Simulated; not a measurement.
Computed with DFT PBE, scalar-relativistic, plane waves, PAW. All cells share a 420 eV cutoff and Γ-centred k meshes spaced about 0.3 Å⁻¹ or finer (0.25 for metals, 2π included). No spin polarisation.

These relaxed cells of BeCd3Te4 both derive from the wurtzite structure, more or less distorted, and differ in how Be and Cd are arranged on its sites.

Cell 1.

```
Be Cd Te
1.0
     8.97812    0.00000    0.00000
     0.00000    7.77112    0.00000
     0.00000    0.00000    7.39420
Be Cd Te
2 6 8
Cartesian
  4.4891 1.3318 3.6761
  0.0000 6.4393 7.3732
  6.7528 2.5584 0.0107
  2.2253 2.5584 0.0107
  0.0000 1.1933 3.6868
  2.2637 5.2127 3.7078
  6.7144 5.2127 3.7078
  4.4891 6.5778 7.3839
  0.0000 0.9892 6.5474
  4.4891 1.3772 6.1485
  2.4545 2.4841 2.8628
  6.5236 2.4841 2.8628
  4.4891 6.7819 2.8503
  0.0000 6.3939 2.4514
  6.9436 5.2871 6.5599
  2.0345 5.2871 6.5599
```

Cell 2.

```
Be Cd Te
1.0
     4.49395    0.00000    0.00000
    -2.24698    3.89188    0.00000
     0.00000    0.00000   14.98889
Be Cd Te
1 3 4
Direct
  0.00000 0.00000 0.99709
  0.66667 0.33333 0.23321
  0.66667 0.33333 0.75962
  0.00000 0.00000 0.49671
  0.66667 0.33333 0.04316
  0.66667 0.33333 0.57063
  0.00000 0.00000 0.30757
  0.00000 0.00000 0.83381
```

Q: Which ordering is lower in energy, and by how much?

A: Cell 1 (Pmn2_1) is lower; cell 2 (P3m1) lies 61 meV/atom higher. Cell 1, 32.2 Å³/atom, gap 1.08 eV on its mesh: Be has 4 Te at 2.46–2.48 Å; Cd on a site of symmetry 1 is surrounded by 4 Te at 2.85–2.86 Å; around Cd on a site of symmetry m lie 4 Te at 2.85–2.89 Å; around Te on a site of symmetry m lie 1 Be at 2.46 Å and 3 Cd at 2.85–2.87 Å; 2 more sites not described. Cell 2, 32.8 Å³/atom, gap 0.89 eV on its mesh: Be is surrounded by 1 Te at 2.45 Å and 3 Te at 2.68 Å; Cd on its first site is surrounded by 4 Te at 2.82–2.85 Å; Cd on its second site is surrounded by 4 Te at 2.82–2.83 Å; Te on its first site is surrounded by 3 Be at 2.68 Å and 1 Cd at 2.85 Å; 4 more sites not described.

Spin–orbit coupling, which can matter for Te, is left out. Kohn–Sham gaps at this level usually fall short of measured ones. The missing spin–orbit coupling can work the other way here. With atoms moved at random, cell 1 came back. Cell 2 had no clear such test and can be a saddle point. Other orderings may lie lower.

Of two of the runs behind this (PBE cell relaxation; inputs of 8 to 16 atoms), the shorter took 2.1 min of wall time and the longer 2.4 min, on 1 to 4 threads of Intel Xeon Platinum 8259CL (Skylake/Cascade Lake). Launch command of the longer: `dft run input.yaml --threads 4 --pin off --max-ram 10240MiB --backend cpu --events-out ev --progress --plain --runs-dir out`. The hosts were shared, so the times are rough. The program was a development build.
